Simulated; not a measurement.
## Cd4SeS3 (P6_3mc) at 2 levels of theory

One geometry, relaxed with PBE; plane waves with PAW potentials, scalar-relativistic. No spin polarisation. Gaps are the least over mesh and band path; pressure is positive in compression.

```
Cd Se S
1.0
     8.48345    0.00000    0.00000
    -4.24172    7.34688    0.00000
     0.00000    0.00000    6.91051
Cd Se S
8 2 6
Direct
  0.16250 0.83750 0.37124
  0.16250 0.32501 0.37124
  0.67499 0.83750 0.37124
  0.33333 0.66667 0.88860
  0.83750 0.16250 0.87124
  0.32501 0.16250 0.87124
  0.66667 0.33333 0.38860
  0.83750 0.67499 0.87124
  0.33333 0.66667 0.50066
  0.66667 0.33333 0.00066
  0.16571 0.83429 0.99900
  0.16571 0.33141 0.99900
  0.66859 0.83429 0.99900
  0.83429 0.16571 0.49900
  0.33141 0.16571 0.49900
  0.83429 0.66859 0.49900
```

| level | cutoff (eV) | k mesh | gap (eV) | pressure (GPa) |
| --- | --- | --- | --- | --- |
| PBE | 420 | 6×6×4 | 0.95 | 0.0 |

Q: What comes out on the same cell with r2SCAN?

A:
| level | cutoff (eV) | k mesh | gap (eV) | pressure (GPa) |
| --- | --- | --- | --- | --- |
| r2SCAN | 500 | 6×6×4 | 1.41 | -1.4 |

The cell was found from a proposed guess, not taken from experiment.

Wall time of the runs with 16 atoms in the input, where recorded: PBE cell relaxation (2 runs), 31 s to 4.1 min each; PBE single point, 8.1 min; r2SCAN single point, 12 min. They ran on one thread of Intel Xeon 6975P-C (Granite Rapids). This isn't a like-for-like benchmark. The hosts were shared, and the program was a development build.
